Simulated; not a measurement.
Computed with an electronic-structure code, DFT PBE, scalar-relativistic, plane waves, PAW. All cells share a 420 eV cutoff and Γ-centred k meshes spaced at most about 0.3 Å⁻¹ (about 0.25 or finer for metals, 2π included). No spin polarisation.

Temperature and zero-point effects are left out.

Compare these two cells of Ga₂BSb₃, each relaxed at this level.

1.

```
Ga B Sb
1.0
     5.20233    0.00000    0.00000
    -2.60117    4.50535    0.00000
     0.00000    0.00000    5.51041
Ga B Sb
2 1 3
Cartesian
  0.0000 3.0036 0.0000
  2.6012 1.5018 0.0000
  0.0000 0.0000 2.7552
  0.0000 3.0036 2.7552
  2.6012 1.5018 2.7552
  0.0000 0.0000 0.0000
```

2.

```
Ga B Sb
1.0
     3.17831    0.00000    0.00000
     0.00000    3.17831    0.00000
     0.00000    0.00000   15.03271
Ga B Sb
2 1 3
Direct
  0.50000 0.50000 0.84704
  0.50000 0.50000 0.15296
  0.00000 0.00000 0.50000
  0.00000 0.00000 0.00000
  0.00000 0.00000 0.35587
  0.00000 0.00000 0.64413
```

Question: Which form is favoured at zero pressure, and by what margin per atom?

Answer: They are level within the accuracy (4 meV/atom apart, with cell 2 the lower in these runs). Cell 1 has space group P6/mmm (No. 191), 21.5 Å³/atom and no gap on its mesh; cell 2 has space group P4/mmm (No. 123), 25.3 Å³/atom and no gap. Counting Sb atoms around B and Ga (those within 1.25 times the shortest such distance or 1.15 times the sum of covalent radii; a plus sign parts nearer from farther groups; the shortest distance is added where it is long for a bond), cell 1 has Ga 2+3, B 2+6 from 2.8 Å and cell 2 has Ga 4+4 from 3.2 Å, B 2. Cell 1 holds Sb–Sb nets (shortest 3.00 Å); in cell 2 the shortest Sb–Sb distance is 3.18 Å, near bonding range too. Even the lower one lies +0.55 eV/atom against the reference forms of the elements (uncorrected), so neither is stable at this level. In cell 1, Ga has 2 Sb at 2.76 Å, 3 Ga at 3.00 Å and 3 Sb at 3.00 Å; around B lie 2 Sb at 2.76 Å and 6 Sb at 3.00 Å; Sb on a site of symmetry -6m2 has 2 Ga at 2.76 Å, 3 Sb at 3.00 Å and 3 B at 3.00 Å; 1 more site not described. In cell 2, Ga is surrounded by 4 Ga at 3.18 Å, 4 Sb at 3.22 Å and 4 Sb at 3.79 Å; B has 2 Sb at 2.17 Å; Sb on a site of symmetry 4/mmm is surrounded by 4 Sb at 3.18 Å and 8 Ga at 3.22 Å; 1 more site not described. Both come from invented guesses. The lowest form computed isn't among them: it has Ga and B ordered on zinc blende sites, space group I-4m2 (No. 119), 25.7 Å³/atom and lies 0.41 eV/atom below the best shown.

The k mesh leaves some 4 meV/atom of noise in the energy of each metallic cell. Weakly bound directions are ill-defined at this level, which has no dispersion term (P4/mmm), and this can change margins and order among such cells. These runs have no spin–orbit coupling, which can matter for Sb. Cells relaxed within their symmetry can be saddle points. Some candidate types were left out of the draw beforehand, so a known form may be missing.

The near-tie between the two cells hides very different bonding, and neither suits the composition. With four valence electrons per atom, Ga₂BSb₃ can fill the bonding states of a tetrahedral sp³ network, which probably explains why the ordered zinc blende form lies 0.41 eV/atom lower. In cell 1, boron sits in a cage too large for it: even its nearest Sb atoms, at 2.76 Å, are well beyond a normal B–Sb bond. Cell 2 gives boron two short bonds of 2.17 Å but leaves it undercoordinated, while Ga has only weak contacts to Sb, from 3.22 Å. These opposite compromises happen to cost about the same.

The zinc blende form also remains above the elements, which suggests that the size mismatch between B and Ga and the strong bonding in elemental boron outweigh the gain from Ga–Sb bonds. As cell 1 is clearly denser, compression should favour it over cell 2, though this doesn't make it the ground state at any pressure.
